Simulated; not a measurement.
## Ir, omega (AlB2-type): geometry optimisation

All numbers below come from DFT, LDA (PW92), plane waves (420 eV) with PAW, scalar-relativistic. (PAW data from PBE, frozen cores regenerated.)

k-point mesh 9×9×12, Fermi-Dirac smearing 0.1 eV, no spin polarisation. Cell and atoms relax.

Starting structure:

```
Ir
1.0
     4.30811    0.00000    0.00000
    -2.15405    3.73093    0.00000
     0.00000    0.00000    2.64087
Ir
3
Direct
  0.00000 0.00000 0.00000
  0.33333 0.66667 0.50000
  0.66667 0.33333 0.50000
```

Q: What cell does the relaxation end in?

A: P6/mmm with a = 4.313 Å, c = 2.658 Å (c/a = 0.616); 14.27 Å³ per atom against 14.15 at the start (0.9 %).

Q: How much energy does the relaxation gain?

A: 1.7 meV per atom.

Cost: the run behind this (3 atoms in its input) took 11 s on 2 threads (processor not recorded). The program was a development build.
